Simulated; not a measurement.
Level of theory: DFT PBE, scalar-relativistic, plane waves, PAW. Cutoff 420 eV, Γ-centred meshes of about 0.25 Å⁻¹ or finer for metals and 0.3 Å⁻¹ for insulators (2π included), Gaussian smearing. No spin polarisation.

Temperature and zero-point effects are left out.

Compare these two cells of Be₃CdSe₄, each relaxed at this level.

A.

```
Be Cd Se
1.0
     3.78537    0.00000    0.00000
     0.00000    3.78537    0.00000
     0.00000    0.00000   11.16591
Be Cd Se
3 1 4
Direct
  0.50000 0.50000 0.27363
  0.50000 0.50000 0.72637
  0.00000 0.00000 0.50000
  0.00000 0.00000 0.00000
  0.50000 0.00000 0.38714
  0.00000 0.50000 0.61286
  0.50000 0.00000 0.83627
  0.00000 0.50000 0.16373
```

B.

```
Be Cd Se
1.0
     7.67040    0.00000    0.00000
     0.00000    6.60534    0.00000
     0.00000    0.00000    6.29060
Be Cd Se
6 2 8
Direct
  0.00000 0.18279 0.49756
  0.24929 0.66147 0.49721
  0.75071 0.66147 0.49721
  0.50000 0.81721 0.99756
  0.74929 0.33853 0.99721
  0.25071 0.33853 0.99721
  0.50000 0.16224 0.50308
  0.00000 0.83776 0.00308
  0.00000 0.21233 0.85671
  0.27635 0.64885 0.85607
  0.72365 0.64885 0.85607
  0.00000 0.84489 0.42111
  0.50000 0.78767 0.35671
  0.77635 0.35115 0.35607
  0.22365 0.35115 0.35607
  0.50000 0.15511 0.92111
```

Task: Which form is favoured at zero pressure, and by what margin per atom?

Result: B is lower, by 13 meV/atom. A has Be and Cd ordered on zinc blende sites, space group P-4m2 (No. 115), 20.0 Å³/atom and a gap of 2.17 eV on its mesh; B has Be and Cd ordered on wurtzite sites, space group Pmn2_1 (No. 31), 19.9 Å³/atom and a gap of 2.50 eV. In A, Be on a site of symmetry 2mm is surrounded by 4 Se at 2.26–2.28 Å; Cd has 4 Se at 2.63 Å; around Se on its first site lie 4 Be at 2.27–2.28 Å; 2 more sites not described. In B, around Be on a site of symmetry m lie 4 Se at 2.23–2.28 Å; around Cd lie 4 Se at 2.63–2.64 Å; Se on a site of symmetry m has 3 Be at 2.27 Å and 1 Cd at 2.64 Å; 3 more sites not described. Both come from trial cells of a structure search.

Kohn–Sham gaps at this level usually fall short of measured ones. With atoms moved at random, A and B came back.

Timing: of two of the runs behind this (PBE cell relaxation; inputs of 8 to 16 atoms), the shorter took 86 s of wall time and the longer 4.7 min, on one thread of Intel Xeon 6975P-C (Granite Rapids). Launch command: `dft run input.yaml --threads 1 --pin off --max-ram 2560MiB --backend cpu --events-out ev --progress --plain --runs-dir out`. The hosts were shared, so the times are rough. The program was a development build.
